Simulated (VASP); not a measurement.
# BaZrO3 (Pm-3m) in VASP: a series of runs

The runs below take BaZrO3 through single point, relaxation of cell and atoms, with PBEsol.

Everything below comes from runs of VASP 6.6.1. Logs are shortened: lines on timing, memory, paths and dates and some standing lists are left out, and cuts for length are marked.

## 1. The crystal as given

The structure is cubic, space group Pm-3m (No. 221). The conventional cell has a = 4.181 Å, b = 4.181 Å, c = 4.181 Å, α = 90.00°, β = 90.00°, γ = 90.00°. Ba (site symmetry m-3m) has 12 O at 2.96 Å as nearest neighbours. Zr (site symmetry m-3m) has 6 O at 2.09 Å as nearest neighbours. Around O (site symmetry 4/mmm) lie 2 Zr at 2.09 Å.

The cell was built by a generator and isn't the measured one.

## 2. Single point, PBEsol

File INCAR:

```
  PREC = Accurate
  ENCUT = 520
  EDIFF = 1E-6
  ISMEAR = 0
  SIGMA = 0.02
  LREAL = False
  LASPH = True
  NELM = 100
  ALGO = Normal
  ISIF = 2
  LWAVE = False
  LCHARG = True
  GGA = PS
  LELF = True
  LVHAR = True
  NBANDS = 28
```

File KPOINTS:

```
Automatic mesh
0
Gamma
  6 6 6
```

File POSCAR:

```
BaZrO3
1.0
    4.1806570030      0.0000000000      0.0000000000
    0.0000000000      4.1806570030      0.0000000000
    0.0000000000      0.0000000000      4.1806570030
Ba Zr O
1 1 3
Direct
    0.0000000000      0.0000000000      0.0000000000
    0.5000000000      0.5000000000      0.5000000000
    0.5000000000      0.5000000000      0.0000000000
    0.5000000000      0.0000000000      0.5000000000
    0.0000000000      0.5000000000      0.5000000000
```

Potentials or basis: VASP PAW PBE potentials, release 64 (Ba_sv, Zr_sv, O).

On the command line:

```bash
> cat potpaw_PBE.64/Ba_sv/POTCAR potpaw_PBE.64/Zr_sv/POTCAR potpaw_PBE.64/O/POTCAR > POTCAR
> mpirun -np 1 vasp_std > vasp.out
```

OUTCAR:

```text
PREC = Accurate
   ENCUT = 520
   EDIFF = 1E-6
   ISMEAR = 0
   LREAL = False
   LASPH = True
   NELM = 100
   ISIF = 2
   GGA = PS

 ion  position               nearest neighbor table
   1  0.000  0.000  0.000-   3 2.96   4 2.96   5 2.96   4 2.96   5 2.96   3 2.96   5 2.96   5 2.96
                             3 2.96   4 2.96   4 2.96   3 2.96   2 3.62   2 3.62   2 3.62   2 3.62
   2  0.500  0.500  0.500-   3 2.09   4 2.09   5 2.09   3 2.09   4 2.09   5 2.09   1 3.62   1 3.62
                             1 3.62   1 3.62   1 3.62   1 3.62   1 3.62   1 3.62
   3  0.500  0.500  0.000-   2 2.09   2 2.09   1 2.96   1 2.96   1 2.96   1 2.96
   4  0.500  0.000  0.500-   2 2.09   2 2.09   1 2.96   1 2.96   1 2.96   1 2.96
   5  0.000  0.500  0.500-   2 2.09   2 2.09   1 2.96   1 2.96   1 2.96   1 2.96

  LATTYP: Found a simple cubic cell.
 ALAT       =     4.1806570030

  Lattice vectors:

 A1 = (   4.1806570030,   0.0000000000,   0.0000000000)
 A2 = (   0.0000000000,   4.1806570030,   0.0000000000)
 A3 = (   0.0000000000,   0.0000000000,   4.1806570030)

Analysis of symmetry for initial positions (statically):
=====================================================================
 Subroutine PRICEL returns:
 Original cell was already a primitive cell.

 Routine SETGRP: Setting up the symmetry group for a
 simple cubic supercell.

 Subroutine GETGRP returns: Found 48 space group operations
 (whereof 48 operations were pure point group operations)
 out of a pool of 48 trial point group operations.

The static configuration has the point symmetry O_h .

Analysis of symmetry for dynamics (positions and initial velocities):
=====================================================================
 Subroutine PRICEL returns:
 Original cell was already a primitive cell.

 Routine SETGRP: Setting up the symmetry group for a
 simple cubic supercell.

 Subroutine GETGRP returns: Found 48 space group operations
 (whereof 48 operations were pure point group operations)
 out of a pool of 48 trial point group operations.

The dynamic configuration has the point symmetry O_h .

 Subroutine INISYM returns: Found 48 space group operations
 (whereof 48 operations are pure point group operations),
 and found     1 'primitive' translations

----------------------------------------------------------------------------------------

                                     Primitive cell

  volume of cell :      73.0691

[... 92 lines left out ...]
   NSW    =      0    number of steps for IOM
   IBRION =     -1    ionic relax: 0-MD 1-quasi-New 2-CG
   NFREE  =      0    steps in history (QN), initial steepest desc. (CG)
   ISIF   =      2    stress and relaxation
   ISYM   =      2    0-nonsym 1-usesym 2-fastsym
   POTIM  = 0.5000    time-step for ionic-motion
   TEBEG  =    0.0;   TEEND  =   0.0 temperature during run
   PSTRESS=    0.0 pullay stress
   NELECT =      40.0000    total number of electrons
   NUPDOWN=      -1.0000    fix difference up-down
   EMIN   =  10.00;   EMAX   =-10.00  energy-range for DOS
   EFERMI =   0.00;   METHOD = LEGACY
   ISMEAR =     0;   SIGMA  =   0.02  broadening in eV -4-tet -1-fermi 0-gaus
   EFERMI_NEDOS =   21; number of points for ismear=-14 and -15
   IALGO  =     38    algorithm
   IMIX   =      4    mixing-type and parameters
     AMIX     =   0.40;   BMIX     =  1.00
     AMIX_MAG =   1.60;   BMIX_MAG =  1.00
  volume/ion in A,a.u.               =      14.61        98.62
  Fermi-wavevector in a.u.,A,eV,Ry     =   1.339215  2.530749 24.402004  1.793497
  Thomas-Fermi vector in A             =   2.467624
   LORBIT       =      0    0 simple, 1 ext, 2 COOP (PROOUT), +10 PAW based schemes
   GGA     = PS    functional components
   LHFCALC =     F    Hartree Fock is set to
   AEXX    =    0.0000 exact exchange contribution
   IVDW    =     0    specifies the selected vdW correction
   LEPSILON=     F    determine dielectric tensor
   LRPA    =     F    only Hartree local field effects (RPA)
 non-spin polarized calculation
 Gauss-broadening in eV      SIGMA  =   0.02
  energy-cutoff  :      520.00
  volume of cell :       73.07
 maximum number of plane-waves:      1984
 NGX is ok and might be reduce to    32
   NGX = 15   NGY = 15   NGZ = 15

 number of electron      40.0000005 magnetization

 Free energy of the ion-electron system (eV)
  ---------------------------------------------------
  ext. energy  EPLUGINS =         0.00000000
  ---------------------------------------------------
  free energy    TOTEN  =       -43.62068491 eV

  energy without entropy =      -43.62068491  energy(sigma->0) =      -43.62068491

 E-fermi :   3.9355     XC(G=0): -11.0606

 val. band max:        3.6892456749   @ k =   0.5000   0.5000   0.5000
 cond. band min:       6.8115186338   @ k =   0.0000   0.0000   0.0000
 fundamental gap:      3.1222729589
 Fermi energy:         3.9355056653

 k-point     1 :       0.0000    0.0000    0.0000
  band No.  band energies     occupation
      1     -43.1383      2.00000
      2     -21.5288      2.00000
      3     -21.3592      2.00000
      4     -21.3592      2.00000
      5     -21.3592      2.00000
      6     -12.6132      2.00000
[... 609 lines left out ...]
     27      12.9046      0.00000
     28      12.9046      0.00000

------------------------ aborting loop because EDIFF is reached ----------------------------------------

  FORCE on cell =-STRESS in cart. coord.  units (eV):
  Direction    XX          YY          ZZ          XY          YZ          ZX
  --------------------------------------------------------------------------------------
  -------------------------------------------------------------------------------------
  Total        0.5332827      0.5332827      0.5332827      0.0000000     -0.0000000      0.0000000
  in kB       11.6932303     11.6932303     11.6932303      0.0000000     -0.0000000      0.0000000
  external PRESSURE =      11.6932303 kB  Pullay stress =       0.0000000 kB

 VOLUME and BASIS-vectors are now :
 -----------------------------------------------------------------------------
  energy-cutoff  :      520.00
  volume of cell :       73.07
      direct lattice vectors                 reciprocal lattice vectors
     4.180657003  0.000000000  0.000000000     0.239196853  0.000000000  0.000000000
     0.000000000  4.180657003  0.000000000     0.000000000  0.239196853  0.000000000
     0.000000000  0.000000000  4.180657003     0.000000000  0.000000000  0.239196853

 POSITION                                       TOTAL-FORCE (eV/Angst)
 -----------------------------------------------------------------------------------
      0.00000      0.00000      0.00000         0.000000      0.000000      0.000000
      2.09033      2.09033      2.09033         0.000000      0.000000      0.000000
      2.09033      2.09033      0.00000         0.000000      0.000000      0.000000
      2.09033      0.00000      2.09033         0.000000      0.000000      0.000000
      0.00000      2.09033      2.09033         0.000000      0.000000      0.000000
 -----------------------------------------------------------------------------------
    total drift:                                0.000000     -0.000000     -0.000000

  FREE ENERGIE OF THE ION-ELECTRON SYSTEM (eV)
  ---------------------------------------------------
  free  energy   TOTEN  =       -43.6206849136 eV

  energy  without entropy=      -43.6206849136  energy(sigma->0) =      -43.62068491
```

stdout:

```text
POSCAR found type information on POSCAR BaZrO
 POSCAR found :  3 types and       5 ions
 scaLAPACK will be used
 -----------------------------------------------------------------------------
|                                                                             |
|                                                                             |
|     You enforced a specific xc type in the INCAR file but a different       |
|     I HOPE YOU KNOW WHAT YOU ARE DOING!                                     |
|                                                                             |
 -----------------------------------------------------------------------------

 LDA part: xc-table for (Slater+PW92), standard interpolation
 POSCAR, INCAR and KPOINTS ok, starting setup
 FFT: planning ... GRIDC
 FFT: planning ... GRID_SOFT
 FFT: planning ... GRID
 WAVECAR not read
 entering main loop
```

Run time: 40 s. Hardware: 1 thread of Intel Xeon Platinum 8259CL at 2.50GHz (Skylake/Cascade Lake), shared host; peak memory 0.19 GiB.

Results:

- Free energy: -43.6207 eV
- Pressure: 1.2 GPa
- Band gap on the k mesh: 3.12 eV, indirect (least direct gap 3.33 eV)

Levels at points of the mesh, in eV from the valence-band top:
```tsv
k point	band 16	band 17	band 18	band 19	band 20	band 21	band 22	band 23	band 24	band 25
(0.00, 0.00, 0.00)	-1.01	-1.01	-0.21	-0.21	-0.21	3.12	3.12	3.12	4.55	4.55
(0.50, 0.00, 0.00)	-1.77	-1.77	-1.74	-0.44	-0.44	3.59	5.74	5.74	6.39	6.64
(0.50, 0.50, 0.00)	-2.47	-0.94	-0.94	-0.77	-0.08	5.70	5.70	6.46	6.49	7.72
(0.50, 0.50, 0.50)	-2.57	-2.57	0.00	0.00	0.00	5.93	5.93	5.93	7.06	7.06
```

Caveat: the PAW data sets were made with another functional, which shifts forces and pressure a little; spin-orbit coupling is left out, which moves the levels of the heavy elements. A k mesh can miss the band edges.

## 3. Relaxation of cell and atoms, PBEsol

This run uses another cell than the first one, of 14.95 Å³/atom, 1.023 times its volume.

File INCAR:

```
SYSTEM = BaZrO3
  ALGO = Normal
  EDIFF = 1E-6
  EDIFFG = -0.002
  ENCUT = 600
  GGA = PS
  IBRION = 2
  ISIF = 3
  ISMEAR = 0
  LASPH = .TRUE.
  LCHARG = .FALSE.
  LREAL = .FALSE.
  LWAVE = .FALSE.
  NELM = 100
  NSW = 100
  PREC = Accurate
  SIGMA = 0.02
```

File KPOINTS:

```
k-points
0
G
  6 6 6
  0 0 0
```

POSCAR, as its differences from that of step 2:

```diff
@@ -2,5 +2,5 @@
 1.0
-    4.1806570030      0.0000000000      0.0000000000
-    0.0000000000      4.1806570030      0.0000000000
-    0.0000000000      0.0000000000      4.1806570030
+    4.2123871500      0.0000000000      0.0000000000
+    0.0000000000      4.2123871500      0.0000000000
+    0.0000000000      0.0000000000      4.2123871500
 Ba Zr O
```

Potentials or basis: VASP PAW PBE potentials, release 64 (Ba_sv, Zr_sv, O).

On the command line:

```bash
> cat potpaw_PBE.64/Ba_sv/POTCAR potpaw_PBE.64/Zr_sv/POTCAR potpaw_PBE.64/O/POTCAR > POTCAR
> mpirun -np 1 vasp_std > vasp.out
```

Run time: 2 min. Hardware: 1 thread of Intel Xeon Platinum 8259CL at 2.50GHz (Skylake/Cascade Lake), shared host; peak memory 0.24 GiB.

The run converged. Its results:

```yaml
Free_energy: -43.6317 eV
Relaxed_volume: 14.71 Å³/atom
Relaxed_cell: a = 4.189 Å, b = 4.189 Å, c = 4.189 Å, α = 90.00°, β = 90.00°, γ = 90.00°
Space_group_after_relaxing_to_0.05_Å: Pm-3m (No. 221)
Energy_gained_by_relaxing: 2.0 meV/atom
Ionic_steps: 3
Pressure_after_relaxing: 0.0 GPa
Band_gap_on_the_k_mesh: 3.11 eV, indirect (least direct gap 3.33 eV)
```

The path:
```csv
step,energy change (eV),largest force (eV/Å),pressure (GPa),volume (Å³)
1,0.0000,0.0000,-2.59,74.75
2,0.0032,0.0000,3.18,72.16
3,-0.0100,0.0000,-0.01,73.53
```

Final structure:
```cif
data_structure
_symmetry_space_group_name_H-M 'P 1'
_symmetry_Int_Tables_number 1
_cell_length_a 4.1893
_cell_length_b 4.1893
_cell_length_c 4.1893
_cell_angle_alpha 90.000
_cell_angle_beta 90.000
_cell_angle_gamma 90.000
_cell_volume 73.53
loop_
_atom_site_label
_atom_site_type_symbol
_atom_site_fract_x
_atom_site_fract_y
_atom_site_fract_z
_atom_site_occupancy
Ba1 Ba 0.00000 0.00000 0.00000 1
Zr1 Zr 0.50000 0.50000 0.50000 1
O1 O 0.50000 0.50000 0.00000 1
O2 O 0.50000 0.00000 0.50000 1
O3 O 0.00000 0.50000 0.50000 1
```

Levels at points of the mesh, in eV from the valence-band top:
```csv
k point,band 17,band 18,band 19,band 20,band 21,band 22,band 23,band 24
"(0.00, 0.00, 0.00)",-1.00,-0.22,-0.22,-0.22,3.11,3.11,3.11,4.55
"(0.50, 0.00, 0.00)",-1.76,-1.72,-0.45,-0.45,3.57,5.70,5.70,6.37
"(0.50, 0.50, 0.00)",-0.94,-0.94,-0.79,-0.08,5.66,5.66,6.43,6.46
"(0.50, 0.50, 0.50)",-2.56,0.00,0.00,0.00,5.91,5.91,5.91,7.01
```

Caveat: the PAW data sets were made with another functional, which shifts forces and pressure a little; spin-orbit coupling is left out, which moves the levels of the heavy elements. A hybrid or GW would open this gap; PBEsol tends to underestimate it.
